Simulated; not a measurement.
# A series in temperature on LiF

All results are calculated. Harmonic vibrational free energy, entropy and heat capacity at constant volume, per atom, from the force constants of a q mesh, imaginary modes left out; plane waves with PAW datasets, Gamma-centred k mesh.

Structure of every row (space group P6_3/mmc, No. 194):
```
cell vectors (Å)
   2.8301     0.0000     0.0000
  -1.4151     2.4509     0.0000
   0.0000     0.0000     4.8775
atoms (fractions of the cell vectors)
Li  0.00000  0.00000  0.00000
Li  0.00000  0.00000  0.50000
F   0.66667  0.33333  0.25000
F   0.33333  0.66667  0.75000
```

Settings of every row: functional PBE; dispersion none; spin none; wave cutoff 420 eV; k mesh 12x12x6; occupations fixed; smearing width 0 eV; pressure 0 GPa; phonon method linear response; q mesh 3x3x2.

Limits: coarse q mesh; phonon interpolation lacks quadrupole term; the cell comes from a prototype or a list of computed structures and needn't be the stable phase.

```
row  temperature (K)  phonon heat capacity (kB/atom)  phonon entropy (kB/atom)  phonon free energy (meV/atom)
  1              200                           2.054                     1.463                           47.2
  2              300                           2.495                     2.392                           30.4
  3              400                           2.694                      3.14                            6.5
  4              500                           2.797                     3.754                          -23.3
  5              600                               ?                         ?                              ?
  6              700                           2.893                     4.713                          -96.7
  7              800                           2.917                     5.101                           -139
  8              900                           2.934                     5.445                         -184.5
  9             1000                           2.947                     5.755                         -232.8
```

Question: what phonon heat capacity and phonon entropy should row 5 give?

Worked fit of phonon heat capacity. At high temperature a harmonic heat capacity falls short of its limit by a term in 1/T², so take t = (100 K / T)². The shown rows have t = 0.25, 0.11111, 0.0625, 0.04, 0.02041, 0.01562, 0.01235, 0.01. Least squares give phonon heat capacity = 2.996 − 5.1433 × t + 5.505 × t² kB/atom; a straight line predicts inner rows, each left out in turn, worse (root mean square 0.032 against 0.0032 kB/atom). The rows lie off it by 0.000, 0.003, -0.002, -0.002, 0.000, 0.000, 0.001, 0.002. The constant, 2.996 kB/atom, is to be held against the harmonic limit of 3 k_B an atom. The withheld row has t = 0.02778, so the fit gives 2.996 − 5.1433 × (0.02778) + 5.505 × (0.02778)² = 2.857 kB/atom.

The calculation gave 2.856 kB/atom. The fit lies 0.001 kB/atom (0.11 % of the column's range) above it, one unit of the last digit.

Worked fit of phonon entropy. Entropy rises as the heat capacity times the change of ln T, so take t = ln(T / 300 K). The shown rows have t = -0.4055, 0, 0.2877, 0.5108, 0.8473, 0.9808, 1.0986, 1.204. Least squares give phonon entropy = 2.4131 + 2.4769 × t + 0.25866 × t² kB/atom; a straight line predicts inner rows, each left out in turn, worse (root mean square 0.062 against 0.017 kB/atom). The rows lie off it by 0.012, -0.021, -0.007, 0.008, 0.016, 0.010, -0.001, -0.015 (root mean square 0.013 kB/atom), a smooth pattern that one more power would take up: the form is only approximate. The slope at t = 0, 2.48 kB/atom, estimates the heat capacity at 300 K. The withheld row has t = 0.6931, so the fit gives 2.4131 + 2.4769 × (0.6931) + 0.25866 × (0.6931)² = 4.254 kB/atom.

The calculation gave 4.269 kB/atom. The fit lies 0.015 kB/atom (0.35 % of the column's range) below it; its largest miss of a shown row is 0.021 kB/atom.

The other values of row 5: phonon free energy -58 meV/atom.

Run time: the PBE phonon run behind this took 1.9 min of wall time on one thread of AMD EPYC 9R45 (Zen 5), with a peak memory of 1 GiB. Launch command: `dft run input.yaml --threads 1 --pin off --max-ram 2560MiB --backend cpu --events-out ev --progress --plain --runs-dir out`. The host was shared, and the program was a development build.
